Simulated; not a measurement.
A trial cell of Nb2PdS5, before relaxation:

```
Nb Pd S
1.0
     6.20000   -1.69000    0.00000
     6.20000    1.69000    0.00000
    -3.46425    0.00000   15.00530
Nb Pd S
4 2 10
Direct
  0.42430 0.42430 0.82430
  0.57570 0.57570 0.17570
  0.84820 0.84820 0.62060
  0.15180 0.15180 0.37940
  0.00000 0.00000 0.50000
  0.00000 0.00000 0.00000
  0.35150 0.35150 0.48980
  0.64850 0.64850 0.51020
  0.17680 0.17680 0.10090
  0.82320 0.82320 0.89910
  0.92440 0.92440 0.12970
  0.07560 0.07560 0.87030
  0.74730 0.74730 0.29870
  0.25270 0.25270 0.70130
  0.50670 0.50670 0.68760
  0.49330 0.49330 0.31240
```

The calculation used DFT PBE, scalar-relativistic, plane waves, PAW. Cutoff 420 eV, Gaussian smearing, Γ-centred meshes. Cell and atoms relax first on a coarse mesh, the cell is then made exact in the group found at 0.06 to 0.08 Å, and last on a converged mesh; the steps can't lower the symmetry of their start. No spin polarisation.

A guess keeps its type if space group and coordination stay and the shape of the cell changes little (axis ratios within about 15 %, angles within 6°); the volume may change.

**Question.** Will the relaxed cell still be of the starting type?

**Answer.** It keeps its type. The symmetry stays C2/m (No. 12). The volume per atom shrinks by 0.9 %, from 19.7 to 19.5 Å³. The shortest distance goes from 2.38 Å (Pd–S) to 2.35 Å (Pd–S). Counting neighbours within 15 % of an atom's shortest distance, the start has Nb 6/7, Pd 4, S 3/5 and the end Nb 6/7, Pd 4, S 3/5.

Formation energies are uncorrected and refer to the elements' standard structures at the same level.

**Question.** At what energy does it end?

**Answer.** −0.91 eV/atom. It lies below the elements, which doesn't yet make it stable against other compounds or structures.

The last run used a 10×10×2 mesh (in the run's order of axes) for its 16-atom cell and Gaussian smearing of 0.10 eV. The reference form of S is held partly by dispersion forces, which this level lacks. A structure relaxed within its symmetry needn't be a true minimum.

In counts of neighbours, a slash parts the counts of unlike sites.

Wall-clock times with 16 atoms in the input, where recorded: PBE single point (2 runs), 26 to 27 s each on 4 threads; PBE cell relaxation (2 runs), 69 to 84 s each on 1 to 4 threads. They ran on Arm Neoverse V2. Launch command of the longest: `dft run input.yaml --threads 1 --pin off --max-ram 2560MiB --backend cpu --events-out ev --progress --plain --runs-dir out`. The times give a sense of scale, and aren't a controlled comparison. The hosts were shared, and the program was a development build.
